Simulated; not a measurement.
An input (plane waves, PAW) for AlB2-type YbSi2 that has something wrong with it:

```yaml
crystal:
  lattice:
    - [4.045214566315, 2.886759773668e-11, 0.0]
    - [-2.022607283182, 3.503258578173, 0.0]
    - [0.0, 0.0, 3.9359130125]
  atoms:
    - { symbol: Yb, position: [0.0, 0.0, 0.0] }
    - { symbol: Si, position: [0.3333333333333, 0.6666666666667, 0.5] }
    - { symbol: Si, position: [0.6666666666667, 0.3333333333333, 0.5] }
basis:
  ecutwfc: 420
  ecutrho_ratio: 4
kpoints:
  mp_grid: { grid: [10, 10, 8] }
hamiltonian:
  xc: PBE-sol
scf:
  occupations: { method: gaussian, width: 0.05 }
  max_iter: 75
output:
  forces: true
  stress: true
```

Launched as:
```sh
dft run input.yaml --threads 2 --pin off --max-ram 2662MiB --backend cpu --events-out ev --progress --plain --runs-dir out
```

What is wrong with it?

An unknown functional. Against the sound input: hamiltonian.xc: "pbe" → "PBE-sol" (the cap on iterations is only a precaution).

What the program printed:

```
Error: YAML parse error: error: line 16 column 7: hamiltonian.xc: unknown variant `PBE-sol`, expected one of `lda`, `lda-pw`, `pw92`, `pbe`, `pbesol`, `rpbe`, `revpbe`, `blyp`, `pbe0`, `revpbe0`, `b3lyp`, `b3lyp5`, `hse06`, `wpbeh`, `hiss`, `lc_wpbe`, `cam_b3lyp`, `hf`, `r2scan`, `r2scanh`, `r2scan0`, `r2scan50`
  --> <input>:16:7
   |
```

The input was refused before any iteration. Run time: 0.01 s on 2 threads of Arm Neoverse V2 (shared host), peak memory 0.012 GiB. The run before the change (PBE, 420 eV, 10×10×8 mesh) gave:

| run | P (GPa) | gap on the mesh (eV) | cell moment (μB) | largest force component (eV/Å) |
| --- | --- | --- | --- | --- |
| sound | 0.0 | metal | – | 0.000 |

The compound is reported in the structure type of the start.

Of that run: Without a U the 4f levels of Yb lie too near the Fermi level, so their share of the states there, and what hangs on it, is overstated. Spin polarisation wasn't allowed in this run, so with an open shell this may not be the ground state.
